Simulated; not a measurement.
Eigenvalues along a path: NiHg

```xyz
2
Lattice="3.1211 0.0000 0.0000 0.0000 3.1211 0.0000 0.0000 0.0000 3.2057" Properties=species:S:1:pos:R:3 pbc="T T T"
Ni    1.5605    1.5605    1.6029
Hg    0.0000    0.0000    0.0000
```

The cell comes from a relaxation on PAW files under the same functional, begun from a database entry that needn't be the ground state.

Level of theory: DFT with PBE, scalar-relativistic, in the program; a Γ-centred 14×14×13 k mesh, Fermi–Dirac smearing of 0.05 eV, spin-polarised from start moments Ni1 1.5 μB. LAPW: all electrons, basis error target 0.5 meV/atom.

The start moments died away, and the runs ended non-magnetic. Spin–orbit coupling is left out, which matters for the heavy atoms. The relaxed volume lies +12 % from the database entry's, so this cell isn't the real material's; missing dispersion or a faulty entry can cause that.

Path points, in fractions of the reciprocal vectors: Γ (0.000, 0.000, 0.000), X (0.000, 0.500, 0.000), M (0.500, 0.500, 0.000), Z (0.000, 0.000, 0.500), R (0.000, 0.500, 0.500), A (0.500, 0.500, 0.500). Levels in eV from the Fermi level; bands 21 to 37, counted from the lowest band of the run. The gap is zero, the pressure -0.01 GPa.

```
# k(1/Å) point b21 b22 b23 b24 b25 b26 b27 b28 b29 b30 b31 b32 b33 b34 b35 b36 b37
0.000 Γ -9.96 -8.32 -8.26 -6.71 -6.71 -6.64 -1.41 -1.34 -0.64 -0.64 -0.64 5.50 6.32 6.32 10.47 12.93 13.32
0.144 - -9.87 -8.28 -8.23 -6.74 -6.70 -6.67 -1.41 -1.35 -0.69 -0.68 -0.65 5.58 5.68 6.49 10.81 13.01 13.73
0.288 - -9.61 -8.22 -8.10 -6.82 -6.74 -6.68 -1.44 -1.35 -0.83 -0.80 -0.68 4.08 6.20 7.00 11.17 12.98 15.20
0.431 - -9.22 -8.15 -7.84 -6.93 -6.85 -6.65 -1.51 -1.38 -1.00 -0.95 -0.73 2.48 7.01 7.78 11.34 12.89 17.08
0.575 - -8.80 -8.07 -7.38 -7.05 -6.96 -6.61 -1.61 -1.55 -1.16 -1.10 -0.78 1.06 8.03 8.78 11.48 12.77 16.32
0.719 - -8.47 -8.00 -7.15 -7.06 -6.67 -6.57 -2.19 -1.68 -1.30 -1.22 -0.83 0.17 9.20 9.95 11.70 12.66 14.97
0.863 - -8.28 -7.95 -7.22 -7.13 -6.55 -5.73 -3.28 -1.74 -1.38 -1.30 -0.87 -0.15 10.46 11.21 12.04 12.62 13.61
1.007 X -8.22 -7.93 -7.25 -7.15 -6.54 -4.87 -4.23 -1.76 -1.41 -1.33 -0.88 -0.21 11.39 12.16 12.26 12.62 12.89
1.150 - -8.14 -7.91 -7.27 -7.25 -6.59 -4.69 -4.22 -1.72 -1.37 -1.30 -0.87 -0.20 10.66 11.34 11.49 12.32 12.63
1.294 - -8.01 -7.75 -7.55 -7.27 -6.71 -4.24 -4.19 -1.61 -1.25 -1.24 -0.83 -0.19 8.74 9.64 11.79 12.38 12.64
1.438 - -7.96 -7.86 -7.35 -7.28 -6.88 -4.12 -3.63 -1.46 -1.16 -1.08 -0.79 -0.19 6.86 8.04 12.25 12.48 12.66
1.582 - -8.14 -7.93 -7.31 -7.06 -6.84 -3.97 -2.94 -1.29 -1.08 -0.91 -0.74 -0.19 5.11 6.58 12.61 12.68 12.86
1.726 - -8.36 -7.92 -7.32 -7.21 -6.36 -3.69 -2.20 -1.15 -1.04 -0.77 -0.69 -0.23 3.59 5.36 12.68 12.74 13.23
1.869 - -8.49 -7.91 -7.34 -7.31 -6.04 -3.30 -1.52 -1.06 -1.06 -0.68 -0.66 -0.36 2.48 4.50 12.69 12.84 12.97
2.013 M -8.54 -7.90 -7.34 -7.34 -5.93 -3.08 -1.11 -1.11 -1.09 -0.65 -0.65 -0.50 2.06 4.18 12.69 12.88 12.88
2.217 - -8.45 -7.91 -7.31 -7.30 -6.13 -3.62 -1.58 -1.18 -1.06 -0.73 -0.65 -0.10 2.59 4.92 12.53 12.77 13.12
2.420 - -8.22 -7.94 -7.23 -7.17 -6.60 -4.99 -1.76 -1.25 -1.16 -0.92 -0.65 0.83 3.02 7.12 11.36 12.54 13.81
2.623 - -8.17 -7.85 -7.14 -7.10 -7.01 -6.36 -1.66 -1.31 -1.27 -1.09 -0.66 2.05 3.34 9.75 9.92 12.41 14.90
2.827 - -8.57 -7.86 -7.63 -6.97 -6.96 -6.86 -1.47 -1.36 -1.24 -1.12 -0.66 3.41 3.82 8.17 11.72 13.55 16.25
3.030 - -9.26 -8.07 -8.01 -6.85 -6.83 -6.76 -1.41 -1.39 -0.98 -0.97 -0.65 4.60 4.75 6.82 11.71 15.13 15.23
3.233 - -9.78 -8.24 -8.21 -6.74 -6.72 -6.69 -1.41 -1.36 -0.75 -0.73 -0.64 5.65 5.85 5.86 11.15 13.39 13.87
3.437 Γ -9.96 -8.32 -8.26 -6.71 -6.71 -6.64 -1.41 -1.34 -0.64 -0.64 -0.64 5.50 6.32 6.32 10.47 12.93 13.32
3.577 - -9.88 -8.31 -8.21 -6.73 -6.73 -6.63 -1.43 -1.34 -0.68 -0.68 -0.65 4.82 6.48 6.48 11.01 13.19 13.29
3.717 - -9.64 -8.27 -8.08 -6.79 -6.79 -6.61 -1.48 -1.34 -0.80 -0.80 -0.68 3.42 6.97 6.97 11.68 13.20 14.27
3.857 - -9.28 -8.21 -7.83 -6.87 -6.87 -6.59 -1.56 -1.41 -0.94 -0.94 -0.72 1.91 7.71 7.71 11.94 13.07 16.07
3.997 - -8.89 -8.15 -7.41 -6.96 -6.96 -6.55 -1.68 -1.65 -1.09 -1.09 -0.76 0.63 8.67 8.67 12.10 12.91 16.37
4.137 - -8.58 -8.09 -7.04 -7.04 -6.76 -6.53 -2.44 -1.73 -1.21 -1.21 -0.81 -0.08 9.79 9.79 12.31 12.77 15.12
4.277 - -8.39 -8.05 -7.09 -7.09 -6.51 -5.88 -3.57 -1.78 -1.29 -1.29 -0.84 -0.31 11.00 11.00 12.67 12.67 14.04
4.417 Z -8.33 -8.04 -7.11 -7.11 -6.50 -4.99 -4.56 -1.80 -1.32 -1.32 -0.85 -0.35 11.88 11.88 12.64 13.10 13.10
4.560 - -8.27 -8.00 -7.24 -7.12 -6.54 -4.81 -4.56 -1.77 -1.30 -1.28 -0.84 -0.35 10.50 11.18 11.98 12.90 13.11
4.704 - -8.17 -7.79 -7.52 -7.13 -6.66 -4.53 -4.36 -1.66 -1.25 -1.17 -0.81 -0.33 8.56 9.46 12.29 12.95 13.15
4.848 - -8.12 -7.83 -7.39 -7.15 -6.82 -4.45 -3.75 -1.52 -1.18 -1.02 -0.77 -0.31 6.67 7.84 12.78 13.05 13.19
4.992 - -8.11 -8.09 -7.17 -6.99 -6.88 -4.29 -3.05 -1.36 -1.12 -0.87 -0.73 -0.30 4.91 6.37 13.17 13.25 13.41
5.136 - -8.33 -8.07 -7.19 -7.13 -6.41 -3.97 -2.32 -1.23 -1.12 -0.74 -0.69 -0.32 3.40 5.13 13.29 13.29 13.72
5.279 - -8.46 -8.06 -7.23 -7.20 -6.11 -3.52 -1.64 -1.20 -1.16 -0.66 -0.66 -0.42 2.31 4.25 13.32 13.38 13.43
5.423 R -8.51 -8.05 -7.26 -7.20 -6.01 -3.27 -1.29 -1.24 -1.20 -0.65 -0.63 -0.53 1.90 3.92 13.33 13.33 13.41
5.567 - -8.49 -7.96 -7.31 -7.25 -6.01 -3.24 -1.52 -1.49 -1.17 -0.53 -0.28 -0.27 1.90 3.92 12.79 13.00 13.08
5.711 - -8.42 -7.70 -7.44 -7.38 -6.01 -3.17 -1.81 -1.81 -1.08 -0.52 0.40 0.43 1.88 3.95 11.60 12.16 12.21
5.855 - -8.33 -7.62 -7.56 -7.31 -6.00 -3.06 -2.05 -2.05 -0.94 -0.52 1.24 1.28 1.87 4.02 10.23 10.33 11.04
5.998 - -8.22 -7.81 -7.74 -6.83 -5.99 -2.90 -2.24 -2.22 -0.79 -0.51 1.89 2.20 2.24 4.16 8.40 8.90 9.77
6.142 - -8.13 -7.97 -7.90 -6.38 -5.98 -2.70 -2.36 -2.34 -0.64 -0.51 1.96 3.25 3.31 4.40 6.73 7.72 8.46
6.286 - -8.07 -8.06 -8.00 -6.06 -5.96 -2.51 -2.43 -2.41 -0.54 -0.50 2.09 4.32 4.42 4.74 5.49 6.77 7.18
6.430 A -8.11 -8.03 -8.03 -5.99 -5.90 -2.46 -2.43 -2.43 -0.52 -0.48 2.18 4.97 5.01 5.01 5.22 6.33 6.33
6.633 - -8.05 -8.04 -8.00 -6.08 -6.05 -2.70 -2.42 -2.29 -0.54 -0.54 1.94 3.68 4.53 5.21 5.22 6.48 7.95
6.837 - -8.06 -7.89 -7.83 -6.51 -6.26 -3.32 -2.36 -1.98 -0.71 -0.60 1.24 2.02 4.68 5.75 5.87 6.91 10.32
7.040 - -8.02 -7.72 -7.54 -7.00 -6.65 -3.92 -2.49 -1.69 -0.96 -0.69 0.44 0.75 5.47 6.64 6.92 7.62 12.72
7.243 - -7.88 -7.52 -7.43 -7.34 -7.06 -4.30 -3.04 -1.49 -1.25 -0.76 -0.26 0.03 6.67 7.89 8.28 8.58 14.93
7.447 - -7.81 -7.76 -7.62 -7.32 -6.82 -4.48 -3.88 -1.53 -1.38 -0.82 -0.79 -0.25 8.24 9.44 9.77 9.80 15.93
7.650 - -8.19 -7.97 -7.30 -7.17 -6.59 -4.65 -4.55 -1.73 -1.33 -1.18 -0.83 -0.34 10.16 11.20 11.21 11.22 14.77
7.853 Z -8.33 -8.04 -7.11 -7.11 -6.50 -4.99 -4.56 -1.80 -1.32 -1.32 -0.85 -0.35 11.88 11.88 12.64 13.10 13.10
```

Cost: the run behind this (2 atoms in its input) took 9.4 min on one thread of Arm Neoverse N1, with a peak memory of 1.6 GiB. Command: `dft run input.yaml --threads 1 --pin off --max-ram 3072MiB --backend cpu --events-out ev --progress --plain --runs-dir out`. The host was shared with other jobs. The program was a development build.
